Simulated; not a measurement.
The calculation used DFT PBE, scalar-relativistic, plane waves, PAW. Settings: cutoff 420 eV, Γ-centred meshes spaced at most about 0.3 Å⁻¹, and about 0.25 Å⁻¹ or finer for metals (2π included), Gaussian smearing. No spin polarisation.

These are static total energies at zero pressure.

Compare these two cells of CaTa2O4, each relaxed at this level.

A.

```
CELL_PARAMETERS angstrom
-2.82880 2.82880 3.06849
2.82880 -2.82880 3.06849
2.82880 2.82880 -3.06849
ATOMIC_POSITIONS crystal
Ca 0.00000 0.00000 0.00000
Ta 0.75000 0.25000 0.50000
Ta 0.25000 0.75000 0.50000
O 0.50000 0.50000 0.50000
O 0.00000 0.00000 0.50000
O 0.50000 0.00000 0.00000
O 0.00000 0.50000 0.00000
```

B.

```
CELL_PARAMETERS angstrom
5.04483 0.00000 0.00000
0.00000 11.79243 0.00000
0.00000 0.00000 2.99536
ATOMIC_POSITIONS crystal
Ca 0.00000 0.00000 0.00000
Ca 0.50000 0.50000 0.50000
Ta 0.15655 0.25303 0.50000
Ta 0.65655 0.24697 0.00000
Ta 0.34345 0.75303 0.00000
Ta 0.84345 0.74697 0.50000
O 0.32931 0.36525 0.00000
O 0.31764 0.14217 0.00000
O 0.81764 0.35783 0.50000
O 0.82930 0.13475 0.50000
O 0.17070 0.86525 0.50000
O 0.18236 0.64217 0.50000
O 0.68236 0.85783 0.00000
O 0.67070 0.63475 0.00000
```

Problem. Which would you expect to be lower, and how large is the difference?

Solution. B is lower, by 151 meV/atom. A has space group I4/mmm (No. 139), 14.0 Å³/atom and no gap on its mesh; B has space group Pnnm (No. 58), 12.7 Å³/atom and a gap of 1.12 eV. Counting O atoms around Ca and Ta (those within 1.25 times the shortest such distance or 1.15 times the sum of covalent radii), A has Ca 8, Ta 4 and B has Ca 6, Ta 6. The denser one is the lower, and pressure would at first widen the difference. In A, Ca is surrounded by 8 O at 2.52 Å and 8 Ta at 3.22 Å; Ta is surrounded by 4 O at 2.00 Å, 2 Ta at 3.07 Å and 4 Ca at 3.22 Å; O is surrounded by 2 Ta at 2.00 Å and 2 Ca at 2.52 Å. In B, Ca has 6 O at 2.32–2.35 Å, 2 Ca at 3.00 Å and 6 Ta at 3.39–3.43 Å; Ta has 6 O at 2.11–2.18 Å, 6 Ta at 2.93–3.00 Å and 3 Ca at 3.39–3.43 Å; O on its first site has 3 Ta at 2.16–2.18 Å and 2 Ca at 2.35 Å; 1 more site not described. Both come from invented guesses.

Spin–orbit coupling, which can matter for Ta, is left out. Kohn–Sham gaps at this level usually fall short of measured ones. Cells relaxed within their symmetry can be saddle points.
